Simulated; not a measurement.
A crystal relaxed with r2SCAN has space group P6_3mc (No. 186) and a = 3.365 Å, c = 5.575 Å.

```json
{"atom": "B", "site": "2b", "x": "0.3333", "y": "0.6667", "z": "0.0004"}
{"atom": "Xx", "site": "2b", "x": "0.3333", "y": "0.6667", "z": "0.3746"}
```

r2SCAN gives an indirect gap of 1.33 eV, from Γ to M; the least direct gap is 2.43 eV at Γ. With HSE06 the valence top lies at Γ and the conduction bottom at M, 1.78 eV higher; the smallest vertical gap, at Γ, is 2.99 eV. Meshes: r2SCAN 12×12×6, HSE06 6×6×4. r2SCAN's ε∞ is 8.9 along x and y, 9.6 along z.

Task: Which element is Xx?
A. Bi
B. As
C. P
D. N

Result: B. Xx is As: BAs built on the wurtzite prototype. Around B lie 4 As at 2.07–2.09 Å; around As lie 4 B at 2.07–2.09 Å.

Simulation only: spin-unpolarised, and no claim that this is the phase found in nature.

Spin-orbit coupling is left out.

The meshes of the hybrids are coarse, so their gaps aren't converged to the digits shown.

Time and hardware: 8 timed runs behind this (inputs of 4 atoms) needed 4.2 s to 1.7 min of wall time each (median 17 s), on 2 threads of AMD EPYC 9R14 (Zen 4). The hosts were shared, so the times are rough. The program was a development build.
